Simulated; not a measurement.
## Calculated field gradients at the nuclei for BaPbO3

The cell is a structure deposited in the COD, its atoms then relaxed with PBE in this cell.

Space group Imma (No. 74); a = 6.0070, b = 8.4760, c = 6.0630 Å.

| site | Wyckoff | site symmetry | x | y | z |
| --- | --- | --- | --- | --- | --- |
| Ba | 4e | mm2 | 0.5000 | 0.7500 | 0.4938 |
| Pb | 4b | 2/m.. | 0.0000 | 0.0000 | 0.5000 |
| O5 | 8g | .2. | 0.2500 | 0.9574 | 0.2500 |
| O9 | 4e | mm2 | 0.0000 | 0.2500 | 0.4253 |

One atom of each set is listed; the run and its k-mesh use a cell of 10 atoms with edges of 6.01, 6.01, 6.01 Å.

All values are calculated (DFT, r2SCAN, plane waves and PAW, scalar-relativistic, 500 eV cutoff, Γ-centred 7×7×7 k-points, Fermi–Dirac smearing 0.02 eV), not measured.

C_Q = eQV_zz/h, which is 24.18 MHz for Q = 1 b and V_zz = 10²¹ V/m²; η = (V_xx − V_yy)/V_zz.

135Ba: I = 3/2, Q = 153.0 mb; ¹⁷O: I = 5/2, Q = -25.58 mb. Quadrupole moments are those of Pyykkö's year-2017 table.

```json
{"site": "Ba", "atoms": "2", "first shell": "5 O at 2.62–2.74 Å; also 2 O at 3.04 Å", "V_zz (10²¹ V/m²)": "-7.22", "η": "0.65", "C_Q (MHz)": "-26.7"}
{"site": "Pb", "atoms": "2", "first shell": "6 O at 2.16–2.17 Å", "V_zz (10²¹ V/m²)": "-2.43", "η": "0.38", "C_Q (MHz)": "–"}
{"site": "O5", "atoms": "4", "first shell": "2 Pb at 2.16 Å, angle 161°; also 4 Ba at 2.74–3.29 Å", "V_zz (10²¹ V/m²)": "12.49", "η": "0.11", "C_Q (MHz)": "-7.72"}
{"site": "O9", "atoms": "2", "first shell": "2 Pb at 2.17 Å, angle 156°; also 3 Ba at 2.62–3.04 Å", "V_zz (10²¹ V/m²)": "12.31", "η": "0.08", "C_Q (MHz)": "-7.61"}
```

At Ba V_zz points along its shortest bond, to O (within 1°). At O5 V_zz points along the line of its two bonds (within 2°). At O9 V_zz runs parallel to the line that joins its two neighbours (within 1°).

Pb has no stable isotope with a ground-state quadrupole moment in the table, so no C_Q is given.

Spin–orbit coupling is left out, which by the program's warning shifts gradients at and beside heavy atoms such as Pb by some per cent, and by up to a factor of two. With a gap of 0.4 eV on this mesh, the gradients can still move by some per cent as the k-mesh gets denser.

Timing: the run behind this (10 atoms in its input) took 16 s (wall time) on 4 threads of Intel Xeon 6975P-C (Granite Rapids), with a peak memory of 1.3 GiB. Launch command: `dft run input.yaml --threads 4 --pin off --max-ram 8192MiB --backend cpu --events-out ev --progress --plain --runs-dir out`. The host was shared, and the program was a development build.
